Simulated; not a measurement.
An unnamed-code input:

```yaml
crystal:
  lattice:
    - [2.9943899702, 0.0, 0.0]
    - [0.0, 2.9943899702, 0.0]
    - [0.0, 0.0, 2.9943899702]
  atoms:
    - { symbol: Cd, position: [0.0, 0.0, 0.0] }
hamiltonian:
  xc: hse06
  pseudopotentials:
    kind: paw
    paw:
      Cd: "pseudopotentials/Cd.paw"
basis:
  ecutwfc: 420
  fft_grid_basis: typed
kpoints:
  mp_grid: { grid: [6, 6, 6], shift: [0, 0, 0] }
magnetization:
  spin_polarized: false
scf:
  occupations: { method: fermi_dirac, width: 0.1 }
```

Output

```
Engine: dft, aarch64-unknown-linux-gnu
Pseudopotentials: kind: paw
Pseudopotential: Cd, paw, valence charge 20, recommended cutoff 420 eV (normal) 
Functional definition: HSE06
  parameter a = 0.25
  parameter omega = 0.11/bohr
  exchange = pbe_x - a*pbe_x_sr(omega) + a*exact_x_sr(omega)
  correlation = pbe_c
Crystal: 1 atoms, lattice volume = 26.849 Å³
Basis set: ecut = 420 eV, 515 PW (Γ)
Bands: 14, of which v1, the nominal top of the filled ones, is band 10 counted from 1 (9 counted from 0)
Symmetry: 48 space group operations
Space group: Pm-3m (ITA 221), of the structure as read, at distance tolerance 3.0e-5 Å
k-points: 20 of 216
Non-local potential: Cd, projectors of the file, l = 0: 3, l = 1: 2, l = 2: 2, l = 3: 1
PAW form: soft (Blöchl's): semilocal exchange-correlation on the pseudo side does not see the compensation charge
PAW frozen core: Cd, regenerated for the run's functional, and the local potential with it (the file was generated under x = pbe(κ = 0.804, μ = 0.2195149727645171), c = pbe(β = 0.06672455060314922))
PAW one-centre angular grid: Cd, 590 points (default); XC on 64 Gauss nodes
Initial density: superposition of atomic densities (neutral atoms: chi_scale 0, normalization atom), corrected by the library's trained network
Initial wavefunctions: pseudopotential atomic-orbital guess
Functional: x = pbe(κ = 0.804, μ = 0.2195149727645171), c = pbe(β = 0.06672455060314922), warm-up for x = pbe(κ = 0.804, μ = 0.2195149727645171) + 0.25 (exact − pbe) at short range (hse, ω = 0.20786987370883472 Å⁻¹), c = pbe(β = 0.06672455060314922); HSE06 as pw.x's `hse` composes it (authors' and Libxc's form: `xc: wpbeh`)
SCF iter   1: F=—  HF=-8254.375414 eV  |F-HF|=—  |Δ(HF+E_count)|=         —  Δρ=1.03e-3  dr2=2.80e-4  ethr=1.77e-3  ⟨swp⟩=10.7  Hψ=1306  notcnv=0
SCF iter   2: F=—  HF=-8254.375461 eV  |F-HF|=—  |Δ(HF+E_count)|=   4.74e-5  Δρ=5.23e-4  dr2=5.30e-5  ethr=1.40e-6  ⟨swp⟩=3.4  Hψ=634  notcnv=0  defer=1
SCF iter   3: F=—  HF=-8254.375468 eV  |F-HF|=—  |Δ(HF+E_count)|=   6.92e-6  Δρ=1.61e-4  dr2=5.53e-6  ethr=2.65e-7  ⟨swp⟩=3.0  Hψ=552  notcnv=0
iter 4 solved again at ethr=4.26e-10 eV; its pass at ethr=2.76e-8 eV (dr2=8.51e-8 eV) is discarded
SCF iter   4: F=—  HF=-8254.375466 eV  |F-HF|=—  |Δ(HF+E_count)|=   1.65e-6  Δρ=2.70e-5  dr2=8.65e-8  ethr=4.26e-10  ⟨swp⟩=2.0  Hψ=1074  notcnv=0
SCF iter   5: F=-8254.375466 eV  HF=-8254.375466 eV  |F-HF|=2.98e-10  |Δ(HF+E_count)|=   2.02e-7  Δρ=2.01e-6  dr2=6.96e-10  ethr=4.26e-10  ⟨swp⟩=3.0  Hψ=549  notcnv=0
SCF 1 converged in 5 iterations: F = -8254.375466 eV  dr2 = 6.96e-10
Initial density: handed on by an earlier stage of this run
Initial wavefunctions: those handed on with the density
Functional: x = pbe(κ = 0.804, μ = 0.2195149727645171) + 0.25 (exact − pbe) at short range (hse, ω = 0.20786987370883472 Å⁻¹), c = pbe(β = 0.06672455060314922); HSE06 as pw.x's `hse` composes it (authors' and Libxc's form: `xc: wpbeh`)
Exchange kernel: α = 0.2500, screened, ω = 0.2079 Å⁻¹, Wigner–Seitz truncation, v(0) = 1042.2868 eV·Å³, q-mesh 6×6×6, nearest image of the exchange supercell L = 17.97 Å, pair-density grid 15×15×15, without the augmentation charges, whose exchange is taken in its separable form by FFT convolution over the k-point mesh (sized by the pseudopotential files, 24×24×24 at the most), smooth part of the exact exchange by density-matrix convolution
Frozen-core exchange: fock
iter 1 solved again at ethr=7.47e-5 eV; its pass at ethr=1.00e-1 eV (dr2=1.49e-2 eV) is discarded
SCF iter   1: F=—  HF=-8257.987788 eV  |F-HF|=—  |Δ(HF+E_count)|=         —  Δρ=8.20e-3  dr2=1.68e-2  ethr=7.47e-5  ⟨swp⟩=3.9  Hψ=1218  notcnv=0
SCF iter   2: F=—  HF=-8257.982764 eV  |F-HF|=—  |Δ(HF+E_count)|=   5.02e-3  Δρ=2.82e-3  dr2=8.17e-4  ethr=7.47e-5  ⟨swp⟩=3.1  Hψ=646  notcnv=0
SCF iter   3: F=—  HF=-8257.985346 eV  |F-HF|=—  |Δ(HF+E_count)|=   2.58e-3  Δρ=1.59e-3  dr2=3.66e-4  ethr=2.94e-6  ⟨swp⟩=4.0  Hψ=682  notcnv=0
SCF iter   4: F=—  HF=-8257.985286 eV  |F-HF|=—  |Δ(HF+E_count)|=   5.96e-5  Δρ=6.16e-4  dr2=5.27e-5  ethr=1.77e-6  ⟨swp⟩=2.0  Hψ=483  notcnv=0
SCF iter   5: F=—  HF=-8257.985289 eV  |F-HF|=—  |Δ(HF+E_count)|=   2.30e-6  Δρ=5.82e-5  dr2=5.58e-6  ethr=2.11e-7  ⟨swp⟩=3.0  Hψ=604  notcnv=0
SCF iter   6: F=—  HF=-8257.985345 eV  |F-HF|=—  |Δ(HF+E_count)|=   5.60e-5  Δρ=1.66e-4  dr2=5.53e-6  ethr=3.96e-9  ⟨swp⟩=4.2  Hψ=916  notcnv=0  defer=1
SCF iter   7: F=-8257.985343 eV  HF=-8257.985343 eV  |F-HF|=5.54e-8  |Δ(HF+E_count)|=   1.85e-6  Δρ=2.20e-5  dr2=1.53e-7  ethr=3.96e-9  ⟨swp⟩=4.0  Hψ=776  notcnv=0
SCF 2 stopped early in 7 iterations: F = -8257.985343 eV  dr2 = 1.53e-7
hybrid outer 1: dexx = +3.065e-3 eV, tail = 1.77e-5 eV
Exchange kernel: α = 0.2500, screened, ω = 0.2079 Å⁻¹, Wigner–Seitz truncation, v(0) = 1042.2868 eV·Å³, q-mesh 6×6×6, nearest image of the exchange supercell L = 17.97 Å, pair-density grid 15×15×15, without the augmentation charges, whose exchange is taken in its separable form by FFT convolution over the k-point mesh (sized by the pseudopotential files, 24×24×24 at the most), smooth part of the exact exchange by density-matrix convolution
Frozen-core exchange: fock
SCF iter   1: F=—  HF=-8257.985453 eV  |F-HF|=—  |Δ(HF+E_count)|=         —  Δρ=6.06e-5  dr2=5.26e-7  ethr=4.43e-7  ⟨swp⟩=3.8  Hψ=643  notcnv=0
iter 2 solved again at ethr=4.42e-11 eV; its pass at ethr=2.15e-9 eV (dr2=8.83e-9 eV) is discarded
SCF iter   2: F=-8257.985452 eV  HF=-8257.985452 eV  |F-HF|=4.78e-10  |Δ(HF+E_count)|=   1.55e-7  Δρ=1.09e-5  dr2=1.50e-8  ethr=4.42e-11  ⟨swp⟩=2.5  Hψ=1148  notcnv=0  defer=4
SCF 3 converged in 2 iterations: F = -8257.985452 eV  dr2 = 1.50e-8
hybrid outer 2: dexx = +1.673e-7 eV, tail = 5.44e-8 eV, Δε = 2.93e-3 eV (about 1.89e-4 eV left of the loop's levels)
hybrid SCF converged: 2 outer / 9 inner (+5 warm-up), last move |dexx| = 1.67e-7 eV, tail = 5.44e-8 eV
Stability not checked: this state was not tested for a lower state beside it, because the functional holds exact exchange (a hybrid, or Hartree-Fock), whose exchange loop this test does not read (fock_operator; see scf.lower_state_search)
Free energy (F): -8257.985453 eV
Frozen-core exchange: fock
Harris-Foulkes:  -8257.985453 eV  (|F-HF|=4.78e-10)
Internal energy: -8257.980496 eV  (E = F + TS)
E sigma→0 (E₀):  -8257.982974 eV
Entropy (-TS):   -0.004957 eV (-4.957 meV/atom)
Fermi energy:    10.683350 eV
--- Per-component energies (eV) ---
  E_band       = -518.390713
  E_kinetic    = 505.894033
  E_local      = -3371.822574  (includes V_loc(G=0)·N_el)
  E_nonlocal   = 32.442743
  E_hartree    = 1568.516728
  E_xc         = -140.975668
  E_vxc        = -175.337045  (∫ρ·V_xc dr)
  E_exx        = -87.772582  (= α·E_x^exact, valence–valence)
  E_paw        = -4034.819701  (= ΣΔE_a)
  E_vpaw       = -471.051662  (= ΣTr[D̂ρ^β])
  E_aug_tail   = 0.000014  (compensation charges beyond the density's cutoff)
  E_ewald      = -2728.841482
  E_core_change = -0.602005  (= ΣΔE_core)
  E_smearing   = -0.004957  (= −TS)
  E_closure    = -0.000000  (closes the sum)
  Σ components = -8257.985453   (vs F -8257.985453, Δ=1.82e-12)
--- Band table (eV; the first three rows and the last of 20) ---
  k-point 0: bands = ["-97.5030", "-57.1747", "-57.1747", "-57.1747", "-0.3689", "-0.3689", "0.9843", "0.9843", "0.9843", "2.4067", "21.2447", "21.2447"]
  k-point 1: bands = ["-97.5025", "-57.1843", "-57.1739", "-57.1739", "-0.3410", "-0.1657", "0.8811", "0.8811", "0.9929", "3.0012", "17.2781", "21.8992"]
  k-point 2: bands = ["-97.5013", "-57.2034", "-57.1722", "-57.1722", "-0.2845", "0.1900", "0.6813", "0.6813", "1.0103", "4.9000", "12.4319", "23.6318"]
  k-point 19: bands = ["-97.4965", "-57.2071", "-57.2071", "-57.2071", "0.0194", "0.0194", "0.0194", "1.4059", "1.4059", "15.8336", "15.8336", "15.8336"]
  guard bands above this table: 2 of the run's 14 bands. The solve was not asked for them (output.publish_guard_bands: true or output.eigenvalues: true publishes all)
```

Command:

```sh
dft run input.yaml --threads 4 --pin off --max-ram 8192MiB --backend cpu --events-out ev --progress --plain --runs-dir out
```

On 4 threads of Arm Neoverse V1 (shared host) this took about 3.5 s of wall time and 9.9 s of CPU time, with 0.86 GiB at the peak.
